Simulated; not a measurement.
An input:

```yaml
crystal:
  lattice:
    - [3.5065510619, 0.0, 0.0]
    - [0.0, 3.5065510619, 0.0]
    - [0.0, 0.0, 3.5065510619]
  atoms:
    - { symbol: Ca, position: [0.0, 0.0, 0.0] }
hamiltonian:
  xc: r2scan
  pseudopotentials:
    kind: paw_fr
    paw:
      Ca: "pseudopotentials/Ca.paw"
basis:
  ecutwfc: 500
  fft_grid_basis: typed
kpoints:
  mp_grid: { grid: [9, 9, 9], shift: [0, 0, 0] }
magnetization:
  noncollinear: true
  spin_orbit: true
scf:
  occupations: { method: fermi_dirac, width: 0.1 }
```

Output

```
Engine: dft, x86_64-unknown-linux-gnu
Pseudopotentials: kind: paw_fr
Pseudopotential: Ca, paw_fr, valence charge 10, recommended cutoff 500 eV (meta_gga) 
Functional definition: r2SCAN
  parameter k0 = 0.174
  parameter k1 = 0.065
  parameter a1 = 4.9479
  exchange = r2scan_x(k0 = k0, k1 = k1, a1 = a1)
  correlation = r2scan_c
non-collinear run that drives no moment, with spin-orbit: no starting moment large enough to seed its density (crystal.atoms[].spin), no starting occupations that ask for one, no magnetisation constraint and no magnetic field, so the semilocal B_xc is pinned to zero
Crystal: 1 atoms, lattice volume = 43.116 Å³
Basis set: ecut = 500 eV, 1045 PW (Γ), exchange–correlation on 108×108×108 points (64 copies of the dense FFT grid, shifted against one another)
Bands: 18, of which v1, the nominal top of the filled ones, is band 10 counted from 1 (9 counted from 0)
Symmetry: 48 space group operations + 48 with time reversal
Magnetic group: BNS 221.93 (UNI 1595), of the structure as read, at distance tolerance 3.5e-5 Å
k-points: 35 of 729
Projection manifold: j_resolved (fully-relativistic pseudo-atomic orbitals)
Non-local potential: Ca, projectors of the file, l = 0: 3, l = 1: 4, l = 2: 4
PAW form: soft (Blöchl's): semilocal exchange-correlation on the pseudo side does not see the compensation charge
PAW frozen core: Ca, regenerated for the run's functional (the file was generated under x = pbe(κ = 0.804, μ = 0.2195149727645171), c = pbe(β = 0.06672455060314922))
PAW one-centre angular grid: Ca, 302 points (default); XC on 224 Gauss nodes
Initial density: superposition of atomic densities (chi_scale 0.1, normalization cell)
Initial wavefunctions: pseudopotential atomic-orbital guess
Functional: x = r2scan, c = r2scan; τ floored in thin density (d = 2e-4 eV/Å³)
iter 1 solved again at ethr=4.71e-4 eV; its pass at ethr=3.10e-3 eV (dr2=4.71e-2 eV) is discarded
SCF iter   1: F=—  HF=-1820.613368 eV  |F-HF|=—  |Δ(HF+E_count)|=         —  Δρ=1.02e-2  dr2=4.69e-2  dr2_τ=3.60e-4  dr2_m=0.00e0 (ungated)  ethr=4.71e-4  |M|=0.00e0 ∫|m|=0.00e0 μB  |m|>n=0.0e0 m-floor=0.0e0 τ_xc=0.0e0  β_m=0.30  ⟨swp⟩=1.0  Hψ=2508  notcnv=0
SCF iter   2: F=—  HF=-1820.671806 eV  |F-HF|=—  |Δ(HF+E_count)|=   5.84e-2  Δρ=8.78e-3  dr2=4.08e-2  dr2_τ=4.14e-4  dr2_m=0.00e0 (ungated)  ethr=4.69e-4  |M|=0.00e0 ∫|m|=0.00e0 μB  |m|>n=0.0e0 m-floor=0.0e0 τ_xc=0.0e0  β_m=0.30  ⟨swp⟩=2.2  Hψ=501  notcnv=0
SCF iter   3: F=—  HF=-1820.695532 eV  |F-HF|=—  |Δ(HF+E_count)|=   2.37e-2  Δρ=3.55e-3  dr2=7.44e-3  dr2_τ=1.25e-4  dr2_m=0.00e0 (ungated)  ethr=4.08e-4  |M|=0.00e0 ∫|m|=0.00e0 μB  |m|>n=0.0e0 m-floor=0.0e0 τ_xc=0.0e0  β_m=0.53  ⟨swp⟩=2.1  Hψ=488  notcnv=0
SCF iter   4: F=—  HF=-1820.698525 eV  |F-HF|=—  |Δ(HF+E_count)|=   2.99e-3  Δρ=1.10e-3  dr2=3.98e-4  dr2_τ=4.52e-6  dr2_m=0.00e0 (ungated)  ethr=7.44e-5  |M|=0.00e0 ∫|m|=0.00e0 μB  |m|>n=0.0e0 m-floor=0.0e0 τ_xc=0.0e0  β_m=0.65  ⟨swp⟩=2.8  Hψ=541  notcnv=0
SCF iter   5: F=—  HF=-1820.698619 eV  |F-HF|=—  |Δ(HF+E_count)|=   9.43e-5  Δρ=1.79e-4  dr2=2.92e-5  dr2_τ=1.25e-7  dr2_m=0.00e0 (ungated)  ethr=3.98e-6  |M|=0.00e0 ∫|m|=0.00e0 μB  |m|>n=0.0e0 m-floor=0.0e0 τ_xc=0.0e0  β_m=0.72  ⟨swp⟩=2.9  Hψ=454  notcnv=0
SCF iter   6: F=—  HF=-1820.698626 eV  |F-HF|=—  |Δ(HF+E_count)|=   6.52e-6  Δρ=1.28e-4  dr2=1.49e-5  dr2_τ=3.68e-8  dr2_m=0.00e0 (ungated)  ethr=2.92e-7  |M|=0.00e0 ∫|m|=0.00e0 μB  |m|>n=0.0e0 m-floor=0.0e0 τ_xc=0.0e0  β_m=0.86  ⟨swp⟩=1.0  Hψ=315  notcnv=0
SCF iter   7: F=—  HF=-1820.698628 eV  |F-HF|=—  |Δ(HF+E_count)|=   2.40e-6  Δρ=1.53e-5  dr2=2.05e-7  dr2_τ=6.40e-10  dr2_m=0.00e0 (ungated)  ethr=1.49e-7  |M|=0.00e0 ∫|m|=0.00e0 μB  |m|>n=0.0e0 m-floor=0.0e0 τ_xc=0.0e0  β_m=0.91  ⟨swp⟩=1.9  Hψ=353  notcnv=0
SCF iter   8: F=-1820.698628 eV  HF=-1820.698628 eV  |F-HF|=1.98e-10  |Δ(HF+E_count)|=   1.97e-9  Δρ=1.05e-6  dr2=1.02e-9  dr2_τ=9.56e-12  dr2_m=0.00e0 (ungated)  ethr=1.00e-9  |M|=0.00e0 ∫|m|=0.00e0 μB  |m|>n=0.0e0 m-floor=0.0e0 τ_xc=0.0e0  ⟨swp⟩=2.0  Hψ=629  notcnv=0
SCF 1 converged in 8 iterations: F = -1820.698628 eV  dr2 = 1.02e-9
SCF converged after 8 iterations
Magnetization: |M| = 0.0000 μB,  M = (+0.0000, +0.0000, +0.0000) μB
Absolute magnetization: 0.0000 μB (∫|m|)
  site 0: m = (+0.0000, +0.0000, +0.0000) μB, |m| = 0.0000 μB  (R = 1.45 Å)
Free energy (F): -1820.698628 eV
Harris-Foulkes:  -1820.698628 eV  (|F-HF|=1.98e-10)
Internal energy: -1820.667690 eV  (E = F + TS)
E sigma→0 (E₀):  -1820.683159 eV
Entropy (-TS):   -0.030938 eV (-30.938 meV/atom)
Fermi energy:    4.778006 eV
--- Per-component energies (eV) ---
  E_band       = -187.796029
  E_kinetic    = 275.395081
  E_local      = -871.504177  (includes V_loc(G=0)·N_el)
  E_nonlocal   = 63.307793
  E_hartree    = 292.926125
  E_xc         = -134.858268
  E_vxc        = -191.207294  (∫ρ·V_xc dr)
  E_paw        = -863.145988  (= ΣΔE_a)
  E_vpaw       = -61.205715  (= ΣTr[D̂ρ^β])
  E_aug_tail   = -0.000004  (compensation charges beyond the density's cutoff)
  E_vtau       = 11.565520  (kinetic-family band-sum trace: ∫τ·v_τ [+ j·A + Jᵃ·Aᵃ] dr)
  E_ewald      = -582.567844
  E_core_change = -0.220409  (= ΣΔE_core)
  E_smearing   = -0.030938  (= −TS)
  E_closure    = -0.000000  (closes the sum)
  Σ components = -1820.698628   (vs F -1820.698628, Δ=0.00e0)
```

Command:

```sh
dft run input.yaml --threads 1 --pin off --max-ram 3584MiB --backend cpu --events-out ev --progress --plain --runs-dir out
```

On 1 thread of Intel(R) Xeon(R) Platinum 8259CL CPU @ 2.50GHz (Skylake/Cascade Lake) (shared host) this took about 13 s of wall time and 12 s of CPU time.
